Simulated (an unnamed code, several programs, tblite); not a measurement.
Energy against volume for MgCl2 built on the fluorite prototype, at fixed shape and fractional coordinates, computed by several methods (PBE and r2SCAN, where shown, with plane waves in the unnamed code); the cell shown is that of r2SCAN. It is cubic, Fm-3m (No. 225); conventional cell a = 6.333 Å, 21.16 Å³ an atom. Around Mg lie 8 Cl at 2.74 Å; around Cl lie 4 Mg at 2.74 Å. The structure was generated, not taken from experiment, and needn't be the ground state; spin polarisation is off. Energies count from each curve's lowest point; fits are third-order Birch-Murnaghan.

```cif
data_structure
_symmetry_space_group_name_H-M 'Fm-3m'
_symmetry_Int_Tables_number 225
_cell_length_a 6.3328
_cell_length_b 6.3328
_cell_length_c 6.3328
_cell_angle_alpha 90.000
_cell_angle_beta 90.000
_cell_angle_gamma 90.000
_cell_volume 253.97
loop_
_atom_site_label
_atom_site_type_symbol
_atom_site_symmetry_multiplicity
_atom_site_Wyckoff_symbol
_atom_site_fract_x
_atom_site_fract_y
_atom_site_fract_z
_atom_site_occupancy
Mg1 Mg 4 a 0.00000 0.00000 0.00000 1
Cl1 Cl 8 c 0.25000 0.75000 0.75000 1
```

GFN2-xTB (tblite), on the shape of the cell shown, as a cluster of 96 atoms at the zone centre:
```
V (Å³/atom)  E (meV/atom)
     18.625          0.00
     19.894         30.93
     21.164         78.89
     22.434        138.14
     23.704        204.91
```
The lowest point is an end point, so the minimum isn't bracketed.

light PBE (260 eV, its own mesh), on the shape of the cell shown:
```csv
V (Å³/atom),E (meV/atom)
19.471,36.73
20.318,13.11
21.164,0.00
22.011,5.22
22.857,12.21
23.704,23.91
```
The points scatter about a smooth fit, as a low cutoff and a light mesh can make them, so no fit is quoted.

PBE, on the shape of its own relaxed cell:

| V (Å³/atom) | E (meV/atom) |
| --- | --- |
| 20.261 | 13.18 |
| 20.907 | 3.12 |
| 21.554 | 0.00 |
| 22.200 | 2.77 |
| 22.847 | 10.55 |

V₀ = 21.56 Å³ an atom and B₀ = 49 GPa.

Question: GFN1-xTB (tblite), on the shape of the cell shown, as a cluster of 96 atoms at the zone centre, gives
```csv
V (Å³/atom),E (meV/atom)
18.625,19.89
19.894,0.00
21.164,7.38
22.434,34.58
23.704,76.06
```
This method gives a far smaller gap than DFT, or none.
What equilibrium volume and bulk modulus follow?

Answer: V₀ = 20.13 Å³ an atom and B₀ = 51 GPa.

Question: r2SCAN, on the shape of its own relaxed cell, gives

| V (Å³/atom) | E (meV/atom) |
| --- | --- |
| 19.894 | 14.05 |
| 20.529 | 3.31 |
| 21.164 | 0.00 |
| 21.799 | 3.01 |
| 22.434 | 11.41 |

What equilibrium volume and bulk modulus follow?

Answer: V₀ = 21.16 Å³ an atom and B₀ = 53 GPa.

Wall time of the runs, where recorded: PBE single point in the unnamed code (11 runs, 3 atoms), 0.25 to 0.98 s each on 2 threads; r2SCAN single point in the unnamed code (5 runs, 3 atoms), 1.3 to 1.5 s each on 2 threads. They ran on Arm Neoverse V2. Each time covers all that its run computed. The hosts were shared with other jobs. The unnamed code was a development build.
